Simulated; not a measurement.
Computed with an electronic-structure code, DFT PBE, scalar-relativistic, plane waves, PAW. Settings: cutoff 420 eV, Γ-centred meshes spaced at most about 0.3 Å⁻¹, and about 0.25 Å⁻¹ or finer for metals (2π included), Gaussian smearing. No spin polarisation.

All energies are static (0 K, no zero-point motion).

Compare these two cells of In₄Ru, each relaxed at this level.

A. Space group Im-3m (No. 229), cubic, a = 6.274 Å. In has 2 Ru at 2.72 Å and 6 In at 3.14 Å; around Ru lie 8 In at 2.72 Å.

B. Space group P4/mmm (No. 123), tetragonal, a = 7.362 Å, c = 3.175 Å. In is surrounded by 2 Ru at 2.76 Å, 1 In at 2.86 Å and 4 In at 3.17–3.18 Å; around Ru lie 8 In at 2.76 Å and 2 Ru at 3.17 Å.

Task: Which form is favoured at zero pressure, and by what margin per atom?

Result: A is lower, by 149 meV/atom. A has space group Im-3m (No. 229), 24.7 Å³/atom and no gap on its mesh; B has space group P4/mmm (No. 123), 34.4 Å³/atom and no gap. Counting all near atoms (those within 1.25 times the shortest distance at each site; a plus sign parts nearer from farther groups), A has In 2+6, Ru 8 and B has In 3+4, Ru 8+2. The denser one is the lower, and pressure would at first widen the difference. Both come from invented guesses.

Cells relaxed within their symmetry can be saddle points.
